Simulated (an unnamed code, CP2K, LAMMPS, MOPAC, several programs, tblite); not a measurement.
Energy against volume for an ordered 4-atom cell of ZnHgTe₂ on the zincblende lattice (R3m), at fixed shape and fractional coordinates, computed by several methods (PBE and r2SCAN, where shown, with plane waves in the unnamed code); the cell shown is that of r2SCAN. With free coordinates or axes held, a curve is too stiff, and on another method's shape its minimum isn't the method's own volume. It is trigonal, R3m (No. 160); a = 4.480 Å, c = 22.034 Å in the conventional setting, 31.92 Å³ an atom. Zn has 4 Te at 2.64–2.71 Å; Hg has 4 Te at 2.81–2.82 Å; Te has 3 Zn at 2.71 Å and 1 Hg at 2.82 Å; Te has 1 Zn at 2.64 Å and 3 Hg at 2.81 Å. No spin polarisation. The prototype was imposed, so other structures may be more stable. Energies count from each curve's lowest point; fits are third-order Birch-Murnaghan.

```cif
data_structure
_symmetry_space_group_name_H-M 'P 1'
_symmetry_Int_Tables_number 1
_cell_length_a 7.7870
_cell_length_b 7.7870
_cell_length_c 7.7870
_cell_angle_alpha 33.438
_cell_angle_beta 33.438
_cell_angle_gamma 33.438
_cell_volume 127.68
loop_
_atom_site_label
_atom_site_type_symbol
_atom_site_fract_x
_atom_site_fract_y
_atom_site_fract_z
_atom_site_occupancy
Zn1 Zn 0.00089 0.00089 0.00089 1
Hg1 Hg 0.49800 0.49800 0.49800 1
Te1 Te 0.37014 0.37014 0.37014 1
Te2 Te 0.88097 0.88097 0.88097 1
```

Q: PBE, on the shape of its own relaxed cell, gives
```csv
V (Å³/atom),E (meV/atom)
31.071,16.12
32.062,3.83
33.054,0.00
34.045,3.33
35.037,12.65
```
What equilibrium volume and bulk modulus follow?

A: V₀ = 33.06 Å³ an atom and B₀ = 38 GPa.

GFN1-xTB (tblite), on the shape of the cell shown, as a cluster of 108 atoms at the zone centre:
```tsv
V (Å³/atom)	E (meV/atom)
28.090	99.16
30.006	25.13
31.921	0.00
33.836	9.46
35.751	44.02
```
V₀ = 32.26 Å³ an atom and B₀ = 46 GPa.

PBE/SZV (CP2K), on the shape of the cell shown:
```csv
V (Å³/atom),E (meV/atom)
28.090,235.11
30.006,103.72
31.921,30.73
33.836,0.00
35.751,1.68
```
V₀ = 34.67 Å³ an atom and B₀ = 42 GPa.

Q: CdTeZnSeHgS0.sw (LAMMPS), on the shape of its own relaxed cell, gives

| V (Å³/atom) | E (meV/atom) |
| --- | --- |
| 29.029 | 18.29 |
| 29.956 | 4.37 |
| 30.882 | 0.00 |
| 31.809 | 4.03 |
| 32.735 | 15.56 |

What equilibrium volume and bulk modulus follow?

A: V₀ = 30.88 Å³ an atom and B₀ = 49 GPa.

PM7 (MOPAC), on the shape of the cell shown, as a cluster of 108 atoms at the zone centre:
```
V (Å³/atom)  E (meV/atom)
     28.090          0.00
     30.006         98.91
     31.921        263.89
     33.836        470.89
     35.751        699.52
```
The lowest point is an end point, so the minimum isn't bracketed.

Wall-clock times: PBE single point in the unnamed code (5 runs, 4 atoms), 7.7 to 9 s each on 2 threads. They ran on Arm Neoverse V1. The times give a sense of scale. The hosts were shared, and the unnamed code was a development build.
